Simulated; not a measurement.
Level of theory: DFT PBE, scalar-relativistic, plane waves, PAW. Settings: cutoff 420 eV, Γ-centred meshes spaced at most about 0.3 Å⁻¹, and about 0.25 Å⁻¹ or finer for metals (2π included), Gaussian smearing. No spin polarisation.

Temperature and zero-point effects are left out.

Two relaxed structures of Sn₄Ge₃:

A.

```yaml
crystal:
  lattice:
    - [-4.41181, 4.41181, 4.41181]
    - [4.41181, -4.41181, 4.41181]
    - [4.41181, 4.41181, -4.41181]
  atoms:
    - { symbol: Sn, position: [0.50000, 0.00000, 0.85027] }
    - { symbol: Sn, position: [0.14973, 0.14973, 0.14973] }
    - { symbol: Sn, position: [0.50000, 0.00000, 0.35027] }
    - { symbol: Sn, position: [0.64973, 0.64973, 0.64973] }
    - { symbol: Sn, position: [0.00000, 0.35027, 0.50000] }
    - { symbol: Sn, position: [0.00000, 0.85027, 0.50000] }
    - { symbol: Sn, position: [0.85027, 0.50000, 0.00000] }
    - { symbol: Sn, position: [0.35027, 0.50000, 0.00000] }
    - { symbol: Ge, position: [0.12500, 0.75000, 0.87500] }
    - { symbol: Ge, position: [0.75000, 0.87500, 0.12500] }
    - { symbol: Ge, position: [0.25000, 0.62500, 0.37500] }
    - { symbol: Ge, position: [0.62500, 0.37500, 0.25000] }
    - { symbol: Ge, position: [0.37500, 0.25000, 0.62500] }
    - { symbol: Ge, position: [0.87500, 0.12500, 0.75000] }
```

B.

```yaml
crystal:
  lattice:
    - [2.06963, 1.19490, 11.88669]
    - [-2.06963, 1.19490, 11.88669]
    - [0.00000, -2.38980, 11.88669]
  atoms:
    - { symbol: Sn, position: [0.13695, 0.13695, 0.13695] }
    - { symbol: Sn, position: [0.86305, 0.86305, 0.86305] }
    - { symbol: Sn, position: [0.71256, 0.71256, 0.71256] }
    - { symbol: Sn, position: [0.28744, 0.28744, 0.28744] }
    - { symbol: Ge, position: [0.42725, 0.42725, 0.42725] }
    - { symbol: Ge, position: [0.57275, 0.57275, 0.57275] }
    - { symbol: Ge, position: [0.00000, 0.00000, 0.00000] }
```

Task: Which is lower in energy, and by how much?

Result: B is lower, by 30 meV/atom. A has space group I-43d (No. 220), 24.5 Å³/atom and no gap on its mesh; B has space group R-3m (No. 166), 25.2 Å³/atom and no gap. Counting Ge atoms around Sn (those within 1.25 times the shortest such distance or 1.15 times the sum of covalent radii, 1.27 where that leaves under three; a slash parts the counts of unlike sites), A has Sn 6 and B has Sn 3/6. Even the lower one lies +0.14 eV/atom against the reference forms of the elements (uncorrected), so neither is stable at this level. In A, Sn is surrounded by 6 Ge at 2.97–3.14 Å and 3 Sn at 3.36 Å; around Ge lie 8 Sn at 2.97–3.14 Å. In B, Sn on its first site is surrounded by 3 Ge at 2.84 Å and 3 Sn at 3.19 Å; Sn on its second site has 6 Ge at 2.90–2.94 Å; Ge on a site of symmetry 3m is surrounded by 6 Sn at 2.84–2.94 Å; 1 more site not described. Both come from invented guesses.

Cells relaxed within their symmetry can be saddle points.
